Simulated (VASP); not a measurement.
Input of a VASP 6.6.1 run:

The input INCAR:

```
PREC = Accurate
ENCUT = 520
EDIFF = 1E-7
ISMEAR = 0
SIGMA = 0.1
LREAL = False
LASPH = True
NELM = 60
ALGO = Fast
ISIF = 3
LWAVE = False
LCHARG = False
GGA = PE
IBRION = 2
NSW = 80
EDIFFG = -0.002
PSTRESS = 1125.0
```

KPOINTS

```
Automatic mesh
0
Gamma
  20 20 20
```

The input POSCAR:

```
CdO                                     
1.0
    2.6078815568      0.0000000000      0.0000000000
   -0.0000000000      2.6078815568      0.0000000000
    0.0000000000      0.0000000000      2.6078815568
  Cd              O             
     1     1
Direct
     0.0000000000000000    0.0000000000000000    0.0000000000000000
     0.5000000000000000    0.5000000000000000    0.5000000000000000
```

Potentials or basis: VASP PAW PBE potentials, release 64 (Cd, O).

Launch:

```console
$ cat potpaw_PBE.64/Cd/POTCAR potpaw_PBE.64/O/POTCAR > POTCAR
$ mpirun -np 1 vasp_std > vasp.out
```

Estimate the band gap on the k mesh.

none (metal or under the smearing width).

Estimate the space group after relaxing (to 0.05 Å).

Pm-3m (No. 221).

What does it give for the relaxed volume?

8.87 Å³/atom.

Final structure:
```
Cd O
1.0
     2.60799    0.00000    0.00000
     0.00000    2.60799    0.00000
     0.00000    0.00000    2.60799
Cd O
1 1
Direct
  0.00000 0.00000 0.00000
  0.50000 0.50000 0.50000
```

Caveat: the cell is relaxed towards a set pressure, so the enthalpy falls and the energy may rise.

The PBE cell relaxation behind this (2 atoms in its input) took 96 s of wall time on one MPI rank of Intel Xeon Platinum 8259CL (Skylake/Cascade Lake). The host was shared, so the time is rough.
